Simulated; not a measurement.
A generator proposed this cell of Cd3Hg2S5.

```cif
data_structure
_symmetry_space_group_name_H-M 'I-4m2'
_symmetry_Int_Tables_number 119
_cell_length_a 4.1025
_cell_length_b 4.1025
_cell_length_c 29.0087
_cell_angle_alpha 90.000
_cell_angle_beta 90.000
_cell_angle_gamma 90.000
_cell_volume 488.22
loop_
_atom_site_label
_atom_site_type_symbol
_atom_site_symmetry_multiplicity
_atom_site_Wyckoff_symbol
_atom_site_fract_x
_atom_site_fract_y
_atom_site_fract_z
_atom_site_occupancy
Cd1 Cd 4 e 0.50000 0.50000 0.20000 1
Cd2 Cd 2 b 0.50000 0.50000 0.00000 1
Hg1 Hg 4 e 0.50000 0.50000 0.40000 1
S1 S 2 d 0.50000 0.00000 0.25000 1
S2 S 4 f 0.00000 0.50000 0.35000 1
S3 S 4 f 0.50000 0.00000 0.45000 1
```

Computed with an electronic-structure code, DFT PBE, scalar-relativistic, plane waves, PAW. Cutoff 420 eV; k points 6×6×6 on the computed 10-atom cell (Γ-centred); Gaussian smearing, width 0.10 eV; no spin polarisation.

Energies over the elements count from the elements' standard structures at the same level, with no fitted energy shifts. The references include crystalline Hg.

Q: What does a single point on this coarse mesh give?

A: The pressure is 4.8 GPa (the mean over three directions, positive in compression), the largest force is 0.22 eV/Å, and the energy is −0.43 eV/atom against the elements. The shortest distance is 2.51 Å.

Q: How much does it gain on relaxing, and where does it end?

A: Relaxing gains under 0.03 eV/atom in 6 ionic steps and ends at −0.454 eV/atom on the finer mesh. The symmetry stays I-4m2 (No. 119). The volume per atom grows by 7.9 %, from 24.4 to 26.3 Å³. The shortest distance goes from 2.51 Å (Cd–S and Hg–S) to 2.57 Å (Cd–S). Conventional cell: a = 4.212 Å, c = 29.703 Å. Cd on a site of symmetry 2mm has 4 S at 2.57 Å; Hg has 4 S at 2.59 Å; around S on a site of symmetry -4m2 lie 4 Cd at 2.57 Å; 3 more sites not described.

The last run used a 12×12×12 mesh for its 10-atom cell and Gaussian smearing of 0.02 eV. Spin–orbit coupling, which can matter for Hg, is left out. The reference form of S is held partly by dispersion forces, which this level lacks. The relaxation can't lower the symmetry of the start. A later test with randomly moved atoms came back to the same energy, though modes that don't fit the test's cell weren't probed.

Wall time of the runs with 10 atoms in the input, where recorded: PBE single point, 11 s; PBE cell relaxation (2 runs), 44 s to 4.1 min each. They ran on 4 threads of Arm Neoverse V2. Launch command: `dft run input.yaml --threads 4 --pin off --max-ram 8192MiB --backend cpu --events-out ev --progress --plain --runs-dir out`. Each time covers all that its run computed. The hosts were shared, so the times are rough. The program was a development build.
